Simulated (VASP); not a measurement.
# K2S (strained antifluorite): one r²SCAN single-point calculation in two programs

```
S K
1.0
     0.00000    3.59167    3.78626
     3.59167    0.00000    3.78626
     3.59167    3.59167    0.00000
S K
1 2
Direct
  0.00000 0.00000 0.00000
  0.25000 0.25000 0.25000
  0.75000 0.75000 0.75000
```

Datasets and cutoffs are each program's own. VASP's cell holds 24 valence electrons and the unnamed code's 24. The unnamed code's stress includes a Pulay correction; VASP's doesn't.

Cutoffs: 520 eV in VASP, 500 eV in the unnamed code. k meshes: 6×6×6 and 6×6×6.

```
                              VASP  unnamed
gap between bands v and c  2.81 eV  2.80 eV
         least direct gap  3.06 eV  3.06 eV
                 pressure  0.8 GPa  0.8 GPa
```

Band v is the last that the valence electrons fill when counted band by band, and c is the next. Levels in eV from the top of v, the unnamed code:

```csv
point,v−1,v,c,c+1
Γ,-0.26,-0.26,2.80,5.78
X,-0.09,-0.05,3.71,5.86
K,-0.23,-0.02,3.90,6.20
L,-0.17,-0.09,4.99,5.71
W,-0.40,-0.05,3.92,6.19
```

VASP:

```
point    v−1      v     c   c+1
    Γ  -0.26  -0.26  2.81  5.78
    X  -0.09  -0.06  3.71  5.87
    K  -0.23  -0.02  3.90  6.21
    L  -0.17  -0.09  4.99  5.72
    W  -0.40  -0.05  3.92  6.20
```

The r2SCAN single point behind this (3 atoms in its input) took 2.9 min of wall time on one MPI rank of Intel Xeon Platinum 8488C. Launch command: `mpirun -np 1 vasp_std`. The host was shared with other jobs.
